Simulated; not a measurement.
# CsMgBr3: start and end of a relaxation

Recipe of this trial structure of CsMgBr3: random cell by space group and Wyckoff sites (P-62m, No. 189). Its size is a rough estimate.

start.cif

```cif
data_structure
_symmetry_space_group_name_H-M 'P-62m'
_symmetry_Int_Tables_number 189
_cell_length_a 5.8563
_cell_length_b 5.8563
_cell_length_c 7.0418
_cell_angle_alpha 90.000
_cell_angle_beta 90.000
_cell_angle_gamma 120.000
_cell_volume 209.15
loop_
_atom_site_label
_atom_site_type_symbol
_atom_site_symmetry_multiplicity
_atom_site_Wyckoff_symbol
_atom_site_fract_x
_atom_site_fract_y
_atom_site_fract_z
_atom_site_occupancy
Cs1 Cs 1 a 0.00000 0.00000 0.00000 1
Mg1 Mg 1 b 0.00000 0.00000 0.50000 1
Br1 Br 3 g 0.46494 0.00000 0.50000 1
```

All numbers below come from DFT PBE, scalar-relativistic, plane waves, PAW. Cutoff 420 eV, Gaussian smearing, Γ-centred meshes. Cell and atoms relax first on a coarse mesh and then on a converged one. In between, the cell is made exact in the group found at 0.06 Å. The steps can't lower the symmetry of their start. No spin polarisation.

end.cif

```cif
data_structure
_symmetry_space_group_name_H-M 'P-62m'
_symmetry_Int_Tables_number 189
_cell_length_a 8.8296
_cell_length_b 8.8296
_cell_length_c 7.1407
_cell_angle_alpha 90.000
_cell_angle_beta 90.000
_cell_angle_gamma 120.000
_cell_volume 482.12
loop_
_atom_site_label
_atom_site_type_symbol
_atom_site_symmetry_multiplicity
_atom_site_Wyckoff_symbol
_atom_site_fract_x
_atom_site_fract_y
_atom_site_fract_z
_atom_site_occupancy
Cs1 Cs 1 a 0.00000 0.00000 0.00000 1
Mg1 Mg 1 b 0.00000 0.00000 0.50000 1
Br1 Br 3 g 0.27108 0.00000 0.50000 1
```

The symmetry stays P-62m (No. 189). The volume per atom grows by 130.5 %, from 41.8 to 96.4 Å³. The shortest distance goes from 2.72 Å (Mg–Br) to 2.39 Å (Mg–Br). The ratio c/a of the conventional cell changes by a factor of 0.67. The energy falls by about 0.90 eV/atom (the start's value is from the coarse mesh). The end is written in a standard setting, so origin, axes and order of atoms can differ from the start's.

```
Volume per atom                          : 96.4 Å³
Density                                  : 1.4 g/cm³
Energy over the elements                 : −1.268 eV/atom
Gap on the 3×3×4 mesh of the 5-atom cell : 3.61 eV
```

Energies over the elements count from the elements' standard structures at the same level, with no fitted energy shifts. The references include crystalline Br. Whether it is stable depends on the other phases of the system, which aren't compared here.

The last run used Gaussian smearing of 0.02 eV. Weakly bound directions are ill-defined at this level, which has no dispersion term. Kohn–Sham gaps at this level usually fall short of measured ones. The reference form of Br is held partly by dispersion forces, which this level lacks. Symmetry constrained the relaxation, so the result can be a saddle point. In all, the 4 runs took 11 min on 1 thread of Intel(R) Xeon(R) Processor @ 2.50GHz (Skylake/Cascade Lake) (shared host).
